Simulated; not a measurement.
# S started on an As site in zincblende GaAs, 64 atoms, charge +1

All numbers come from an electronic-structure code (PAW, plane waves, no spin–orbit coupling) at the single k point (¼, ¼, ¼) without its symmetry partners. The atoms were relaxed with PBEsol in a fixed cell; other functionals are single points on those atoms unless said otherwise. The valence top and gap of the host come from its small cell on a dense mesh, with the band extrema sought between the mesh points, lined up by the mean potential, PBEsol gap 0.42 eV, r²SCAN gap 0.99 eV. The charge correction uses an assumed dielectric constant of 12.9.

Cell: a = 11.320 Å, b = 11.320 Å, c = 11.320 Å, α = 90.00°, β = 90.00°, γ = 90.00°.

Nearest atoms after relaxation, from the placed atom (for vacancies from the middle of the vacant sites): Ga at 2.46 Å, Ga at 2.47 Å, Ga at 2.48 Å, Ga at 2.49 Å.

Chemical potentials μ are those of reference phases of the elements at zero temperature by the same functional (the usual solids, diamond for C, grey Sn, and the molecules H2, N2, O2, F2, Cl2, Br2 and S8).

| functional | E(defect) − E(host) − Σ nμ + q·E_VBM (eV) | monopole (eV) | alignment (eV) | formation energy at E_F = VBM (eV) | moment (μB) | wall time, shared host |
| --- | --- | --- | --- | --- | --- | --- |
| PBEsol | -0.68 | 0.14 | -0.07 | -0.61 | 0 (no spin) | 3.9 s on NVIDIA GB200 (relaxation) |
| r²SCAN | -0.73 | 0.14 | -0.06 | -0.65 | 0 (no spin) | 5.1 s on NVIDIA GB200 |

Question: How does the monopole term follow by hand for this cubic cell?

Answer: q²·α·e²/(4πε₀)/(2εL) with the Madelung constant α = 2.837 and e²/4πε₀ = 14.40 eV·Å: 1 × 2.837 × 14.40 / (2 × 12.9 × 11.320) = 0.14 eV.

r²SCAN one-electron levels near the gap (the ten most localised at most), from the host's valence top, not corrected for the charge's images:

| level (eV) | spin | filling | atoms sharing it | element of the atom with most weight |
| --- | --- | --- | --- | --- |
| -0.28 | both | 2.00 | 50.9 | spread |
| -0.28 | both | 2.00 | 51.0 | spread |

All elements are taken at their own reference at once; growth conditions shift these energies, within the limits that competing phases set.

One k point and a cell of this size can leave errors of several tenths of an eV in such numbers.
